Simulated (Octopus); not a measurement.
# GaAs in Octopus: the effect of potentials

GaAs:

```
Ga As
1.0
     5.45633    0.00000    0.00000
     0.00000    2.45426    2.07716
     0.00000   -2.45426    2.07716
Ga As
1 1
Direct
  0.00000 0.13801 0.13801
  0.00000 0.69430 0.69430
```

The cell was built by a generator and needn't be a form met in nature.

Alike in all runs:

| Quantity | Value |
| --- | --- |
| Program | Octopus 16.4 |
| Task | single point |
| Functional | PBE |
| Grid spacing | 0.136 × 0.134 × 0.134 Å |
| k mesh | 4 × 6 × 6 |
| Occupations | fermi-dirac, width 0.05 eV |
| Spin | no spin polarisation |

| potentials | largest force (eV/Å) |
| --- | --- |
| pseudodojo_pbe (PseudoDojo 0.5, PBE) | 12.51 |
| sg15 (PBE) | 12.40 |
| pseudodojo_pbesol (PseudoDojo 0.4, PBEsol) | 12.47 |
| pseudodojo_lda (PseudoDojo 0.4, LDA) | 12.61 |
| hgh_lda (LDA) | ? |

Question: What does the run with potentials hgh_lda (LDA) give?

Answer: Largest force 9.51 eV/Å.

Caveats: the potentials were made for another functional, which shifts forces and pressure (some runs); forces of over 1 eV/Å show positions far from the minimum, so gaps and moduli don't describe the material at rest (some runs); this is an older set of potentials, less accurate than current ones (some runs).

The runs don't all hold the same shells in valence.

Cost: 5 timed runs behind this (PBE single point; inputs of 2 atoms) took 5.3 to 14 min of wall time each (median 5.4 min), on one thread of Arm Neoverse V1. Launch command: `OMP_NUM_THREADS=1 octopus > out.log`. The hosts were shared, so the times are rough.
